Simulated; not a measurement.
All cells below were computed with PBEsol (plane-wave PAW, no spin polarisation, atoms fixed as given).

Problem. Rank them by the largest force on an atom, smallest first.
A.
NaPd5 (420 eV, 7×7×8 mesh on the cell that ran, as a rule the primitive one, fermi-dirac 0.1 eV)
Space group P6/mmm (No. 191). a = 5.280 Å, b = 5.280 Å, c = 4.309 Å, α = 90.00°, β = 90.00°, γ = 120.00°
```csv
atom,site,symmetry,x,y,z
Pd,2c,-6m2,0.3333,0.6667,0.0000
Pd,3g,mmm,0.5000,0.0000,0.5000
Na,1a,6/mmm,0.0000,0.0000,0.0000
```
B.
BaIn2Te2 (420 eV, 9×9×2 mesh on the cell that ran, as a rule the primitive one, fermi-dirac 0.1152 eV)
```
In Ba Te
1.0
     2.30624    3.99452    0.00000
    -2.30624    3.99452    0.00000
     0.00000    0.00000   19.78399
In Ba Te
4 2 4
Cartesian
  0.0000 2.6630 3.4345
  0.0000 5.3260 13.3265
  0.0000 2.6630 6.4575
  0.0000 5.3260 16.3495
  0.0000 0.0000 0.0000
  0.0000 0.0000 9.8920
  0.0000 2.6630 12.0516
  0.0000 5.3260 2.1596
  0.0000 2.6630 17.6244
  0.0000 5.3260 7.7324
```
C.
SrAlGaH (420 eV, 9×9×7 mesh on the cell that ran, as a rule the primitive one, fermi-dirac 0.1 eV)
Space group P3m1 (No. 156). a = 4.198 Å, b = 4.198 Å, c = 4.887 Å, α = 90.00°, β = 90.00°, γ = 120.00°
```tsv
atom	site	symmetry	x	y	z
H	1a	3m.	0.0000	0.0000	0.9250
Al	1c	3m.	0.6667	0.3333	0.4337
Ga	1a	3m.	0.0000	0.0000	0.5568
Sr	1b	3m.	0.3333	0.6667	0.0000
```

Solution. A (0.00 eV/Å), C (0.50 eV/Å), B (0.73 eV/Å).

Origins: BaIn2Te2, a known structure type with other elements, at an estimated volume; SrAlGaH, a known structure type with other elements, at an estimated volume; NaPd5, a known structure type with other elements, at an estimated volume.

Timing: 3 timed runs behind this (inputs of 4 to 10 atoms) took 46 s to 3 min of wall time each, on one thread (processor not recorded). The program was a development build.
